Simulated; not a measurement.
**Equation of state of copper, simple cubic**

The calculation used DFT, BLYP, plane waves (420 eV) with PAW, scalar-relativistic. The PAW files were generated under PBE, with cores re-solved for the functional.

The cell is scaled uniformly from the relaxed one, with fractional coordinates and shape fixed. Energies are extrapolated to zero smearing, pressures are those at the given smearing. Magnetic state: spin not included.

| V (Å³/atom) | E − E₀ (meV/atom) | P (GPa) |
| --- | --- | --- |
| 13.033 | 71.7 | 14.78 |
| 13.625 | 29.0 | 8.61 |
| 14.217 | 6.5 | 3.78 |
| 14.810 | 0.0 | -0.02 |
| 15.402 | 5.9 | -2.99 |
| 15.995 | 21.6 | -5.31 |
| 16.587 | 44.9 | -7.11 |

Task: Fit a third-order Birch-Murnaghan equation.

Result: V₀ = 14.80 Å³/atom, B₀ = 84 GPa, B₀′ = 5.1.

Time and hardware: 7 timed runs behind this (BLYP equation of state) took 1.2 to 2 s of wall time each (median 1.4 s), on 2 threads of Arm Neoverse N1. The hosts were shared, and the program was a development build.
